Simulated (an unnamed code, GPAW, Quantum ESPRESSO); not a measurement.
# Simulated XPS, UPS and emission spectra of BN, part 6 of 8

What would valence photoemission of BN look like, and what sets its shape?

unnamed code, Quantum ESPRESSO 7.5 and GPAW 26.7.0; DFT, PBE, plane-wave PAW, default files, scalar-relativistic (the session's first sound run).

So far, pressure (GPa): step 2 (self-consistent run, DOS and bands, PBE) 7.98; step 3 (with PBEsol) 1.95; step 4 (a coarser DOS mesh, PBE) 7.98; step 5 (another volume, PBE) -6.66; step 6 (Quantum ESPRESSO: self-consistent run) 7.82.

The database entry behind the starting cell has ideal inner coordinates that were not refined, so it need not match the best structure at ambient conditions.

## 8. Projected DOS and spectra

Level of this step: DFT, PBE, plane waves, ultrasoft GBRV pseudopotentials, scalar-relativistic (Quantum ESPRESSO).

projwfc.x splits the states by atom and shell, which the spectra need, since each shell has its own cross section.

projwfc.in reads:

```
&projwfc
  prefix = 'pes'
  outdir = './tmp'
  filpdos = 'pes'
  ngauss = 0
  degauss = 0.00735
  DeltaE = 0.05
  Emin = -15.42
  Emax = 26.58
/
```

Command:

```bash
$ OMP_NUM_THREADS=1 mpirun -n 2 projwfc.x -nk 2 -in projwfc.in > projwfc.out
```

The log of the run:

```text
[banner, memory and clock lines left out]
Program PROJWFC v.7.5 starts

          URL

     ./tmp/pes.save/

     IMPORTANT: XC functional enforced from input :
     Exchange-correlation= PBE
                           (   1   4   3   4   0   0   0)
     Any further DFT definition will be discarded
     Please, verify this is what you really want

     G-vector sticks info

     Gaussian broadening (read from input): ngauss,degauss=   0    0.007350

     Calling projwave ....

  Problem Sizes
  natomwfc =           16
  nbnd     =           20
  nkstot   =          222
  npwx     =          699
  nkb      =           32

     Atomic states used for projection
     (read from pseudopotential files):

     state #   1: atom   1 (N  ), wfc  1 (l=0 m= 1)
     state #   2: atom   1 (N  ), wfc  2 (l=1 m= 1)
     state #   3: atom   1 (N  ), wfc  2 (l=1 m= 2)
     state #   4: atom   1 (N  ), wfc  2 (l=1 m= 3)
     state #   5: atom   2 (N  ), wfc  1 (l=0 m= 1)
     state #   6: atom   2 (N  ), wfc  2 (l=1 m= 1)
     state #   7: atom   2 (N  ), wfc  2 (l=1 m= 2)
     state #   8: atom   2 (N  ), wfc  2 (l=1 m= 3)
     state #   9: atom   3 (B  ), wfc  1 (l=0 m= 1)
     state #  10: atom   3 (B  ), wfc  2 (l=1 m= 1)
     state #  11: atom   3 (B  ), wfc  2 (l=1 m= 2)
     state #  12: atom   3 (B  ), wfc  2 (l=1 m= 3)
     state #  13: atom   4 (B  ), wfc  1 (l=0 m= 1)
     state #  14: atom   4 (B  ), wfc  2 (l=1 m= 1)
     state #  15: atom   4 (B  ), wfc  2 (l=1 m= 2)
     state #  16: atom   4 (B  ), wfc  2 (l=1 m= 3)

 k =   0.0000000000  0.0000000000  0.0000000000
==== e(   1) =    -9.02737 eV ====
     psi = 0.267*[#   9]+0.267*[#  13]+0.231*[#   1]+0.231*[#   5]
    |psi|^2 = 0.997
==== e(   2) =    -4.83288 eV ====
     psi = 0.293*[#   1]+0.293*[#   5]+0.134*[#  10]+0.134*[#  14]+0.070*[#   9]
          +0.070*[#  13]+0.002*[#   2]+0.002*[#   6]
    |psi|^2 = 0.997
==== e(   3) =     0.47055 eV ====
     psi = 0.303*[#   2]+0.303*[#   6]+0.107*[#  10]+0.107*[#  14]+0.086*[#   9]
          +0.086*[#  13]+0.002*[#   1]+0.002*[#   5]
    |psi|^2 = 0.993
==== e(   4) =     9.34007 eV ====
     psi = 0.189*[#   3]+0.189*[#   4]+0.189*[#   7]+0.189*[#   8]+0.060*[#  11]
          +0.060*[#  12]+0.060*[#  15]+0.060*[#  16]
    |psi|^2 = 0.996
==== e(   5) =     9.34007 eV ====
     psi = 0.189*[#   3]+0.189*[#   4]+0.189*[#   7]+0.189*[#   8]+0.060*[#  11]
          +0.060*[#  12]+0.060*[#  15]+0.060*[#  16]
    |psi|^2 = 0.996
==== e(   6) =    11.22866 eV ====
     psi = 0.443*[#   2]+0.443*[#   6]+0.053*[#  10]+0.053*[#  14]
    |psi|^2 = 0.992
==== e(   7) =    11.47698 eV ====
     psi = 0.227*[#   3]+0.227*[#   4]+0.227*[#   7]+0.227*[#   8]+0.021*[#  11]
          +0.021*[#  12]+0.021*[#  15]+0.021*[#  16]
    |psi|^2 = 0.993
==== e(   8) =    11.47699 eV ====
     psi = 0.227*[#   3]+0.227*[#   4]+0.227*[#   7]+0.227*[#   8]+0.021*[#  11]
          +0.021*[#  12]+0.021*[#  15]+0.021*[#  16]
    |psi|^2 = 0.993
==== e(   9) =    19.92052 eV ====
     psi = 0.223*[#  11]+0.223*[#  12]+0.223*[#  15]+0.223*[#  16]+0.019*[#   3]
          +0.019*[#   4]+0.019*[#   7]+0.019*[#   8]
    |psi|^2 = 0.968
==== e(  10) =    19.92052 eV ====
     psi = 0.223*[#  11]+0.223*[#  12]+0.223*[#  15]+0.223*[#  16]+0.019*[#   3]
          +0.019*[#   4]+0.019*[#   7]+0.019*[#   8]
    |psi|^2 = 0.968
==== e(  11) =    20.10887 eV ====
     psi = 0.386*[#  10]+0.386*[#  14]+0.045*[#   2]+0.045*[#   6]+0.031*[#   1]
          +0.031*[#   5]+0.029*[#   9]+0.029*[#  13]
    |psi|^2 = 0.980
==== e(  12) =    21.19336 eV ====
     psi = 0.196*[#   9]+0.196*[#  13]+0.176*[#   1]+0.176*[#   5]+0.099*[#  10]
          +0.099*[#  14]
    |psi|^2 = 0.944
==== e(  13) =    22.47905 eV ====
     psi = 0.224*[#   1]+0.224*[#   5]+0.199*[#   9]+0.199*[#  13]+0.051*[#  10]
          +0.051*[#  14]+0.007*[#   2]+0.007*[#   6]
    |psi|^2 = 0.961
==== e(  14) =    23.47196 eV ====
     psi = 0.182*[#  11]+0.182*[#  12]+0.182*[#  15]+0.182*[#  16]+0.057*[#   3]
          +0.057*[#   4]+0.057*[#   7]+0.057*[#   8]
    |psi|^2 = 0.954
==== e(  15) =    23.47196 eV ====
     psi = 0.182*[#  11]+0.182*[#  12]+0.182*[#  15]+0.182*[#  16]+0.057*[#   3]
          +0.057*[#   4]+0.057*[#   7]+0.057*[#   8]
    |psi|^2 = 0.954
==== e(  16) =    27.83749 eV ====
     psi = 0.162*[#   2]+0.162*[#   6]+0.135*[#   9]+0.135*[#  13]+0.134*[#  10]
          +0.134*[#  14]+0.008*[#   1]+0.008*[#   5]
    |psi|^2 = 0.878
[...]
psi = 0.002*[#  11]+0.002*[#  12]+0.002*[#  15]+0.002*[#  16]
[...]
psi = 0.002*[#  11]+0.002*[#  12]+0.002*[#  15]+0.002*[#  16]
[...]
psi = 0.006*[#   1]+0.006*[#   5]+0.003*[#  10]+0.003*[#  14]+0.003*[#   9]
          +0.003*[#  13]
[...]
psi = 0.013*[#   2]+0.013*[#   6]+0.008*[#   1]+0.008*[#   5]+0.004*[#  10]
          +0.004*[#  14]
[...]
k =   0.0000000000  0.0000000000  0.0603953322
[...]
+0.016*[#  14]+0.002*[#   2]+0.002*[#   6]
[...]
+0.074*[#  13]+0.009*[#   2]+0.009*[#   6]
[...]
+0.082*[#  13]+0.015*[#   1]+0.015*[#   5]
[...]
psi = 0.003*[#  11]+0.003*[#  12]+0.003*[#  15]+0.003*[#  16]
[...]
psi = 0.003*[#  11]+0.003*[#  12]+0.003*[#  15]+0.003*[#  16]
[...]
+0.003*[#  14]
[...]
+0.003*[#  14]
[...]
k =   0.0000000000  0.0000000000  0.1207906644
[...]
k =   0.0000000000  0.0000000000  0.1811859967
[...]
+0.005*[#  13]
[...]
k =   0.0000000000  0.0000000000  0.2415813289
[...]
+0.006*[#   6]
[...]
k =   0.0000000000  0.0000000000 -0.3019766611
[...]
+0.005*[#   6]
[...]
+0.005*[#   6]
[...]
k =   0.0000000000  0.0641500299  0.0000000000
[...]
+0.009*[#  12]+0.009*[#  15]+0.009*[#  16]+0.001*[#   3]+0.001*[#   4]
          +0.001*[#   7]+0.001*[#   8]
[...]
+0.067*[#  13]+0.002*[#  11]+0.002*[#  12]+0.002*[#  15]+0.002*[#  16]
          +0.001*[#   2]+0.001*[#   6]
[...]
+0.084*[#  13]+0.002*[#   1]+0.002*[#   5]+0.001*[#  11]+0.001*[#  12]
          +0.001*[#  15]+0.001*[#  16]
[...]
+0.059*[#  12]+0.059*[#  15]+0.059*[#  16]+0.006*[#   9]+0.006*[#  13]
          +0.003*[#   1]+0.003*[#   5]+0.001*[#  10]+0.001*[#  14]
[...]
+0.001*[#  15]+0.001*[#  16]
[...]
+0.003*[#   1]+0.003*[#   5]+0.001*[#  10]+0.001*[#  14]
[...]
+0.003*[#  16]
[...]
+0.002*[#  13]
[...]
psi = 0.002*[#  11]+0.002*[#  12]+0.002*[#  15]+0.002*[#  16]
[...]
k =   0.0000000000  0.0641500299  0.1207906644
[...]
+0.002*[#  15]+0.002*[#  16]
[...]
+0.001*[#  15]+0.001*[#  16]
[...]
+0.003*[#   1]+0.003*[#   5]+0.001*[#  10]+0.001*[#  14]
[...]
+0.001*[#   2]+0.001*[#   6]
[...]
psi = 0.003*[#  11]+0.003*[#  12]+0.003*[#  15]+0.003*[#  16]
[...]
k =   0.0000000000  0.0641500299  0.1811859967
[...]
+0.006*[#  15]+0.006*[#  16]
[...]
+0.002*[#  15]+0.002*[#  16]
[...]
+0.001*[#  15]+0.001*[#  16]
[...]
+0.003*[#   1]+0.003*[#   5]+0.002*[#  10]+0.002*[#  14]
[...]
+0.002*[#   2]+0.002*[#   6]
[...]
k =   0.0000000000  0.0641500299  0.2415813289
[...]
+0.004*[#  15]+0.004*[#  16]
[...]
+0.003*[#  15]+0.003*[#  16]
[...]
+0.001*[#  15]+0.001*[#  16]
[...]
+0.002*[#  15]+0.002*[#  16]
[...]
+0.003*[#   1]+0.003*[#   5]+0.002*[#  10]+0.002*[#  14]
[...]
+0.001*[#   3]+0.001*[#   4]+0.001*[#   7]+0.001*[#   8]
[...]
k =   0.0000000000  0.0641500299 -0.3019766611
[...]
+0.003*[#   1]+0.003*[#   5]+0.003*[#  10]+0.003*[#  14]
[...]
+0.003*[#   1]+0.003*[#   5]+0.003*[#  10]+0.003*[#  14]
[...]
k =   0.0000000000  0.1283000598  0.0000000000
[...]
+0.011*[#   1]+0.011*[#   5]+0.004*[#  10]+0.004*[#  14]
[...]
+0.010*[#   9]+0.010*[#  13]+0.010*[#  10]+0.010*[#  14]
[...]
+0.011*[#   3]+0.011*[#   4]+0.011*[#   7]+0.011*[#   8]
[...]
k =   0.0000000000  0.1283000598  0.0603953322
[...]
+0.011*[#   1]+0.011*[#   5]+0.004*[#  10]+0.004*[#  14]
[...]
+0.011*[#   3]+0.011*[#   4]+0.011*[#   7]+0.011*[#   8]
[...]
psi = 0.001*[#  11]+0.001*[#  12]+0.001*[#  15]+0.001*[#  16]
[...]
k =   0.0000000000  0.1283000598  0.1207906644
[...]
psi = 0.002*[#  11]+0.002*[#  12]+0.002*[#  15]+0.002*[#  16]
[...]
psi = 0.008*[#   1]+0.008*[#   5]+0.004*[#   9]+0.004*[#  13]
[...]
k =   0.0000000000  0.1283000598  0.1811859967
[...]
psi = 0.003*[#  11]+0.003*[#  12]+0.003*[#  15]+0.003*[#  16]
[...]
k =   0.0000000000  0.1283000598  0.2415813289
[...]
k =   0.0000000000  0.1283000598 -0.3019766611
[...]
k =   0.0000000000  0.1924500897  0.0000000000
[...]
+0.003*[#   3]+0.003*[#   4]+0.003*[#   7]+0.003*[#   8]
[...]
+0.018*[#   1]+0.018*[#   5]+0.006*[#  10]+0.006*[#  14]
[...]
+0.036*[#  12]+0.036*[#  15]+0.036*[#  16]
[...]
+0.034*[#   4]+0.034*[#   7]+0.034*[#   8]
[...]
+0.067*[#   4]+0.067*[#   7]+0.067*[#   8]
[...]
psi = 0.008*[#   1]+0.008*[#   5]+0.002*[#   9]+0.002*[#  13]
[...]
k =   0.0000000000  0.1924500897  0.0603953322
[...]
+0.017*[#   1]+0.017*[#   5]+0.007*[#  10]+0.007*[#  14]
[...]
+0.071*[#  12]+0.071*[#  15]+0.071*[#  16]
[...]
+0.008*[#  15]+0.008*[#  16]+0.002*[#   9]+0.002*[#  13]
[...]
+0.038*[#  12]+0.038*[#  15]+0.038*[#  16]
[...]
+0.036*[#   4]+0.036*[#   7]+0.036*[#   8]
[...]
+0.066*[#   4]+0.066*[#   7]+0.066*[#   8]
[...]
+0.002*[#  15]+0.002*[#  16]
[...]
+0.003*[#  15]+0.003*[#  16]
[...]
psi = 0.008*[#   1]+0.008*[#   5]+0.002*[#   9]+0.002*[#  13]
[...]
k =   0.0000000000  0.1924500897  0.1207906644
[...]
+0.009*[#  15]+0.009*[#  16]
[...]
+0.069*[#  12]+0.069*[#  15]+0.069*[#  16]
[...]
+0.019*[#  11]+0.019*[#  12]+0.019*[#  15]+0.019*[#  16]+
[... cut ...]
]+0.021*[#  15]+0.021*[#  16]
[...]
+0.001*[#  10]+0.001*[#  14]
[...]
+0.003*[#   2]+0.003*[#   6]
[...]
+0.010*[#  15]+0.010*[#  16]+0.005*[#   2]+0.005*[#   6]
[...]
k =   0.2777777778  0.4811252243  0.1207906644
[...]
+0.001*[#   3]+0.001*[#   4]+0.001*[#   7]+0.001*[#   8]
[...]
+0.016*[#  11]+0.016*[#  12]+0.016*[#  15]+0.016*[#  16]
[...]
+0.005*[#  10]+0.005*[#  14]
[...]
k =   0.2777777778  0.4811252243  0.1811859967
[...]
+0.002*[#   2]+0.002*[#   6]
[...]
+0.014*[#   2]+0.014*[#   6]+0.010*[#   9]+0.010*[#  13]
[...]
k =   0.2777777778  0.4811252243  0.2415813289
[...]
+0.003*[#   6]
[...]
+0.001*[#   8]
[...]
+0.005*[#  14]
    |psi|^2 = 0.998
==== e(   4) =     2.71942 eV ====
     psi = 0.128*[#   3]+0.128*[#   4]+0.128*[#   7]+0.128*[#   8]+0.072*[#   9]
[...]
+0.009*[#  14]
    |psi|^2 = 0.997
==== e(   5) =     4.15719 eV ====
     psi = 0.135*[#   3]+0.135*[#   4]+0.135*[#   7]+0.135*[#   8]+0.074*[#  11]
[...]
+0.037*[#   2]+0.037*[#   6]+0.001*[#  10]+0.001*[#  14]
    |psi|^2 = 0.997
==== e(   6) =     4.99434 eV ====
     psi = 0.146*[#   3]+0.146*[#   4]+0.146*[#   7]+0.146*[#   8]+0.086*[#  11]
[...]
+0.011*[#   9]+0.011*[#  13]+0.003*[#  10]+0.003*[#  14]+0.002*[#   1]
          +0.002*[#   5]
    |psi|^2 = 0.998
==== e(   7) =     7.77516 eV ====
     psi = 0.248*[#   2]+0.248*[#   6]+0.112*[#  10]+0.112*[#  14]+0.047*[#   3]
          +0.047*[#   4]+0.047*[#   7]+0.047*[#   8]+0.014*[#   9]+0.014*[#  13]
          +0.013*[#  11]+0.013*[#  12]+0.013*[#  15]+0.013*[#  16]+0.005*[#   1]
          +0.005*[#   5]
    |psi|^2 = 0.998
==== e(   8) =     8.50950 eV ====
     psi = 0.272*[#   2]+0.272*[#   6]+0.111*[#  10]+0.111*[#  14]+0.044*[#   3]
          +0.044*[#   4]+0.044*[#   7]+0.044*[#   8]+0.014*[#  11]+0.014*[#  12]
          +0.014*[#  15]+0.014*[#  16]
    |psi|^2 = 0.998
==== e(   9) =    20.10475 eV ====
     psi = 0.090*[#  11]+0.090*[#  12]+0.090*[#  15]+0.090*[#  16]+0.055*[#   3]
          +0.055*[#   4]+0.055*[#   7]+0.055*[#   8]+0.047*[#  10]+0.047*[#  14]
          +0.034*[#   1]+0.034*[#   5]+0.017*[#   9]+0.017*[#  13]+0.015*[#   2]
          +0.015*[#   6]
    |psi|^2 = 0.809
==== e(  10) =    20.55240 eV ====
     psi = 0.168*[#  10]+0.168*[#  14]+0.109*[#   1]+0.109*[#   5]+0.057*[#   9]
          +0.057*[#  13]+0.034*[#  11]+0.034*[#  12]+0.034*[#  15]+0.034*[#  16]
          +0.023*[#   2]+0.023*[#   6]+0.010*[#   3]+0.010*[#   4]+0.010*[#   7]
          +0.010*[#   8]
    |psi|^2 = 0.889
==== e(  11) =    22.05967 eV ====
     psi = 0.150*[#  10]+0.150*[#  14]+0.070*[#   1]+0.070*[#   5]+0.048*[#  11]
          +0.048*[#  12]+0.048*[#  15]+0.048*[#  16]+0.035*[#   9]+0.0
```

This step gave:

- gap from the DOS mesh: 5.207 eV
- share of occupied states in no projected shell: 0.0023 of the occupied states in the window

Maxima picked by a test of local sharpness, so broad peaks and shoulders can be missing; peaks within 0.45 eV of a curve's cut are left out. Valence peaks, by row:

| photon energy (eV) | binding energy (eV) | height (% of the maximum within 13 eV) | main shell | its share (%) |
| --- | --- | --- | --- | --- |
| 21.2 | 9.054 | 51.56 | N 2p | 80.92 |
| 21.2 | 7.904 | 44.38 | N 2p | 82.07 |
| 21.2 | 6.854 | 47.3 | N 2p | 81.58 |
| 21.2 | 5.704 | 55.38 | N 2p | 81.57 |
| 21.2 | 4.104 | 72.95 | N 2p | 82.32 |
| 21.2 | 3.054 | 100 | N 2p | 84.11 |
| 40.8 | 16.1 | 22.61 | N 2s | 56.14 |
| 40.8 | 15 | 28.27 | N 2s | 66.03 |
| 40.8 | 9.004 | 53.63 | N 2p | 83.42 |
| 40.8 | 7.904 | 46.84 | N 2p | 83.31 |
| 40.8 | 6.854 | 49.06 | N 2p | 84.25 |
| 40.8 | 5.704 | 56.53 | N 2p | 85.61 |
| 40.8 | 4.104 | 73.08 | N 2p | 88.05 |
| 40.8 | 3.054 | 100 | N 2p | 90.11 |
| 1487 | 16.05 | 439.2 | N 2s | 95.02 |
| 1487 | 15 | 618.4 | N 2s | 98.63 |
| 1487 | 8.804 | 97.11 | N 2s | 39.22 |
| 1487 | 7.954 | 100 | N 2s | 50.51 |
| 1487 | 6.904 | 94.71 | N 2s | 51.35 |
| 1487 | 5.704 | 87.93 | N 2s | 46.42 |
| 1487 | 4.304 | 78.08 | N 2p | 49.06 |
| 1487 | 3.604 | 75.2 | N 2p | 59.07 |
| 1487 | 3.054 | 80.84 | N 2p | 68.51 |
| 5415 | 16.05 | 556.8 | N 2s | 96.17 |
| 5415 | 15 | 789.8 | N 2s | 99.08 |
| 5415 | 8.704 | 92.68 | N 2s | 55.37 |
| 5415 | 7.954 | 100 | N 2s | 64.81 |
| 5415 | 6.954 | 93.14 | N 2s | 67.56 |
| 5415 | 5.704 | 80.53 | N 2s | 65.03 |
| 5415 | 4.504 | 61.71 | N 2s | 59.76 |
| 5415 | 3.104 | 49.33 | N 2s | 44.25 |

Spectra as before, but with a recipe of its own (widths, and in some runs the light), which changes peak heights and what is resolved: Gaussian 0.35 eV, Lorentzian 0.05 eV plus 0 times the binding energy, unpolarised light, analyser at 54.7°, Fermi edge at 300 K; some photon energies differ too.

(Part 6 of 8 ends here.)

[Logs are printed without paths, hosts, clocks, repeated set-up lines and the standing remarks that a program may print on its own settings, such as how far it seeks lower states.]

[Hosts, paths, dates, database ids (printed as entryN), source tags and the programs' standing remarks are cut or masked in the printed files.]

[Maps of the electrostatic potential energy from the unnamed code leave out the sawtooth potential of an applied field or a dipole correction, so their vacuum need not be flat; work functions include it.]

[Peak lists hold at most the 14 tallest peaks of each spectrum; further lines can be left out.]
